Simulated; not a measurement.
## Boltzmann transport of Ga₂AsN at constant τ

All numbers below come from DFT PBE, scalar-relativistic, plane waves, PAW. Settings: 420 eV plane-wave cutoff, Γ-centred 12×12×8 mesh, Fermi-Dirac smearing of 0.15 eV. No spin polarisation.

Relaxed structure:
```yaml
crystal:
  lattice:
    - [3.62474, 0.00000, 0.00000]
    - [-1.81237, 3.13912, 0.00000]
    - [0.00000, 0.00000, 6.10068]
  atoms:
    - { symbol: Ga, position: [0.33333, 0.66667, 0.95757] }
    - { symbol: Ga, position: [0.66667, 0.33333, 0.55012] }
    - { symbol: As, position: [0.33333, 0.66667, 0.36734] }
    - { symbol: N, position: [0.66667, 0.33333, 0.87298] }
```

The cell was built by swapping an element in a database structure (itself possibly hypothetical) and relaxing; it need not be the stable form of this composition. In a metal these results depend on the k mesh and the smearing.

Constant relaxation time and rigid bands. The levels are interpolated over the whole zone and filled by a Fermi function at the stated temperature, with the chemical potential set by the electron count. Seebeck coefficients of a few μV/K are small differences and uncertain even in sign.

Task: Give the Drude plasma energies, the density of states at the chemical potential and σ/τ at 300 K.

Result:
| Quantity | Value |
| --- | --- |
| Plasma energy xx, yy, zz | 2.79, 2.79, 1.84 eV |
| Density of states (thermally broadened) | 0.58 states/eV/cell |
| Conductivity over τ, xx, yy, zz | 1.6, 1.6, 0.7 ×10²⁰ (Ω·m·s)⁻¹ |

Task: And the Seebeck coefficient (μV/K)?

Result:
```
T (K) Sxx Syy Szz
  300  2.4  2.4  -16.6
  600  3.9  3.9  -27.9
  900  9.4  9.4  -35.1
```

Cost: 1 run of about 5.3 core-minutes, on AMD EPYC 9B45 (Zen 5) (shared hosts).